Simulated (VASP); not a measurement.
LiO: relaxation of cell and atoms with PBE

The system is LiO.

```
Li O
1.0
     2.59423    0.00000    0.00000
    -1.29711    2.24667    0.00000
     0.00000    0.00000    5.53853
Li O
2 2
Direct
  0.00000 0.00000 0.00000
  0.00000 0.00000 0.50000
  0.33333 0.66667 0.75000
  0.66667 0.33333 0.25000
```

The cell was built by a generator and needn't be a form met in nature.

```
Program                : VASP 6.6.1
Task                   : relaxation of cell and atoms
Functional             : PBE
Potentials or basis    : VASP PAW PBE potentials, release 64 (Li_sv, O)
Cutoff                 : 600 eV
k mesh                 : 9 × 9 × 4
Occupations            : gaussian, width 0.1 eV
Spin                   : no spin polarisation
Dipole correction      : no
Further INCAR settings : ALGO = Normal; EDIFF = 1e-07; IBRION = 2; EDIFFG = -0.04; NSW = 90; ISIF = 3
```

| Property | Result |
| --- | --- |
| Relaxed volume | 8.01 Å³/atom |
| Relaxed cell | a = 2.588 Å, b = 2.588 Å, c = 5.525 Å, α = 90.00°, β = 90.00°, γ = 120.00° |
| Space group after relaxing (to 0.05 Å) | P6_3/mmc (No. 194) |
| Energy gained by relaxing | 0.2 meV/atom |
| Ionic steps | 2 |
| Pressure after relaxing | -0.4 GPa |
| Band gap on the k mesh | none (metal or under the smearing width) |

Stress tensor (GPa, compression positive):
```
-0.47  0.00  0.00
 0.00 -0.47  0.00
 0.00  0.00 -0.30
```

The path:
```tsv
step	energy change (eV)	largest force (eV/Å)	pressure (GPa)	volume (Å³)
1	0.0000	0.0000	-0.98	32.28
2	-0.0010	0.0000	-0.41	32.05
```

Final structure:
```
CELL_PARAMETERS angstrom
2.58810 0.00000 0.00000
-1.29405 2.24136 0.00000
0.00000 0.00000 5.52521
ATOMIC_POSITIONS crystal
Li 0.00000 0.00000 0.00000
Li 0.00000 0.00000 0.50000
O 0.33333 0.66667 0.75000
O 0.66667 0.33333 0.25000
```

Levels at points of the mesh, in eV from the Fermi level:
| k point | band 6 | band 7 | band 8 | band 9 | band 10 | band 11 | band 12 | band 13 |
| --- | --- | --- | --- | --- | --- | --- | --- | --- |
| (0.00, 0.00, 0.00) | -1.12 | 0.82 | 0.82 | 0.89 | 0.89 | 9.03 | 12.06 | 14.10 |
| (0.00, 0.00, 0.50) | -2.33 | 0.86 | 0.86 | 0.86 | 0.86 | 10.73 | 10.73 | 15.13 |

Wall time 21 s on 1 thread of Intel(R) Xeon(R) Platinum 8488C (Sapphire Rapids), on a shared host, peak memory 0.16 GiB.

Caveat: the cutoff is under 1.25 times the usual one of these potentials, so pressure, stress and relaxed cells hold a basis-set (Pulay) error.
